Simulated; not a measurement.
Computed with DFT PBE, scalar-relativistic, plane waves, PAW. All cells share a 420 eV cutoff and Γ-centred k meshes spaced at most about 0.3 Å⁻¹ (about 0.25 or finer for metals, 2π included). No spin polarisation in the final relaxations.

These are static total energies at zero pressure.

Compare these two cells of Ga2As, each relaxed at this level.

A.

```
Ga As
1.0
     4.37283    0.00000    0.00000
    -2.18641    3.78698    0.00000
     0.00000    0.00000    4.03272
Ga As
2 1
Direct
  0.66667 0.33333 0.00000
  0.33333 0.66667 0.50000
  0.00000 0.00000 0.50000
```

B.

```
Ga As
1.0
     4.86984    0.00000    0.00000
    -2.43492    4.21740    0.00000
     0.00000    0.00000    2.88163
Ga As
2 1
Direct
  0.33333 0.66667 0.50000
  0.66667 0.33333 0.50000
  0.00000 0.00000 0.00000
```

Problem. Which is lower in energy, and by how much?

Solution. A is lower, by 10 meV/atom. A has space group P-6m2 (No. 187), 22.3 Å³/atom and no gap on its mesh; B has space group P6/mmm (No. 191), 19.7 Å³/atom and no gap. Counting As atoms around Ga (those within 1.25 times the shortest such distance or 1.15 times the sum of covalent radii; the shortest distance is added where it is long for a bond; a slash parts the counts of unlike sites), A has Ga 3/6 from 3.2 Å and B has Ga 6 from 3.2 Å. The lower one is the more open, so pressure narrows the difference. Even the lower one lies +0.15 eV/atom against the reference forms of the elements (uncorrected), so neither is stable at this level. In A, Ga on its first site is surrounded by 6 As at 3.23 Å and 6 Ga at 3.23 Å; around Ga on its second site lie 3 As at 2.52 Å and 6 Ga at 3.23 Å; As has 3 Ga at 2.52 Å and 6 Ga at 3.23 Å. In B, Ga is surrounded by 5 Ga at 2.81–2.88 Å and 6 As at 3.16 Å; As is surrounded by 2 As at 2.88 Å and 12 Ga at 3.16 Å. Both come from invented guesses. A third cell relaxed alike, in C2/m, lies 180 meV/atom below the lower of the two.

The k mesh leaves some 4 meV/atom of noise in the energy of each metallic cell. In P-6m2, P6/mmm an odd number of electrons in the primitive cell allows no gap without spin; a larger cell or a magnetic state could open one. A magnetic state wasn't ruled out in cells without spin, among them P-6m2, P6/mmm. Cells relaxed within their symmetry can be saddle points; a later kick test found a lower structure for Ga2As P-6m2.

The small preference for A probably reflects a near-cancellation between two poor bonding compromises. A keeps flat Ga–As honeycomb sheets with heteropolar contacts of 2.52 Å, close to a normal covalent bond, and so gains from the overlap and electronegativity difference between Ga and As. Its other Ga, however, has only long contacts from 3.23 Å, and the planar sheets deny As the tetrahedral or pyramidal surroundings it usually prefers. B gives up the short Ga–As bonds for a Ga honeycomb network and denser packing, while its As–As contacts at 2.88 Å are too long for ordinary single bonds.

The much lower C2/m cell suggests that neither arrangement satisfies the bonding needs of this composition well, so the A–B order says little about the preferred structure of Ga2As. This fits the known chemistry of the system, in which GaAs is the established compound and excess Ga separates as metal. Because B is denser, sufficient compression could reverse the order of these two cells, but no transition pressure follows from the energies given.

Run times: 3 of the runs behind this (PBE cell relaxation; inputs of 3 to 6 atoms) took 43 s to 2.6 min of wall time each, on one thread of AMD EPYC 9R45 (Zen 5). Launch command: `dft run input.yaml --threads 1 --pin off --max-ram 2560MiB --backend cpu --events-out ev --progress --plain --runs-dir out`. The hosts were shared with other jobs. The program was a development build.
